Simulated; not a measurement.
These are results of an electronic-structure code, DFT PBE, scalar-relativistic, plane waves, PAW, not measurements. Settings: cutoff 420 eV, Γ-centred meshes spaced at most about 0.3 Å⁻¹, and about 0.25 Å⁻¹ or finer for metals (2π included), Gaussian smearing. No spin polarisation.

Temperature and zero-point effects are left out.

Question: Which of these relaxed structures of Si3C is the lowest in energy?
1. Space group P6/mmm (No. 191), hexagonal, a = 2.581 Å, c = 8.901 Å. Around Si on a site of symmetry 6mm lie 1 C at 1.88 Å and 7 Si at 2.57–2.58 Å; Si on a site of symmetry 6/mmm has 8 Si at 2.57–2.58 Å; around C lie 2 Si at 1.88 Å.
2. Space group P6_3/mmc (No. 194), hexagonal, a = 6.500 Å, c = 2.768 Å. Si has 2 C at 2.07 Å; around C lie 6 Si at 2.07 Å.
3. Space group P6_3/mmc (No. 194), hexagonal, a = 3.812 Å, c = 9.146 Å. Si on a site of symmetry 3m has 1 C at 1.88 Å and 3 Si at 2.35 Å; around Si on a site of symmetry -6m2 lie 3 C at 2.20 Å; around C lie 2 Si at 1.88 Å and 3 Si at 2.20 Å.

Answer: 2. The next of these, cell 3, lies 62 meV/atom higher. Counting Si atoms around C (those within 1.25 times the shortest such distance or 1.15 times the sum of covalent radii; a plus sign parts nearer from farther groups): cell 2 has C 6; cell 3 has C 2+3; cell 1 has C 2. Cell 3 holds Si–Si nets (shortest 2.35 Å) (bonds between like non-metal atoms; other contacts aren't counted). All come from invented guesses. Shaken at random and relaxed again, cell 1 came back. The lowest form computed isn't among them: it has Si and C ordered on diamond sites, space group Pmmn (No. 59), 15.0 Å³/atom and lies 0.50 eV/atom below the best shown. Even the lowest of the cells shown lies +0.68 eV/atom against the elements.

Cells without such a test can be saddle points. Some types were kept out of the candidates beforehand, so the set may lack a known form.
